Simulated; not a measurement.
**Equation of state of osmium, dhcp**

Level of theory: DFT, revPBE, plane waves (420 eV) with PAW, scalar-relativistic. (PAW data from PBE, frozen cores regenerated.)

The cell is scaled uniformly from the relaxed one, with fractional coordinates and shape fixed. Energies are extrapolated to zero smearing, pressures are those at the given smearing. Magnetic state: spin not included.

| V (Å³/atom) | E − E₀ (meV/atom) | P (GPa) |
| --- | --- | --- |
| 12.712 | 311.4 | 65.79 |
| 13.289 | 125.9 | 38.57 |
| 13.867 | 28.1 | 16.95 |
| 14.445 | -0.1 | -0.20 |
| 15.023 | 27.0 | -13.78 |
| 15.601 | 97.6 | -24.49 |
| 16.178 | 202.6 | -32.89 |

Q: Fit a third-order Birch-Murnaghan equation.

A: V₀ = 14.43 Å³/atom, B₀ = 382 GPa, B₀′ = 4.8.

Timing: 7 timed runs behind this (revPBE equation of state) took 1.8 to 2.9 s of wall time each (median 1.9 s), on 2 threads of Intel Xeon 6975P-C (Granite Rapids). Shared hosts; development build.
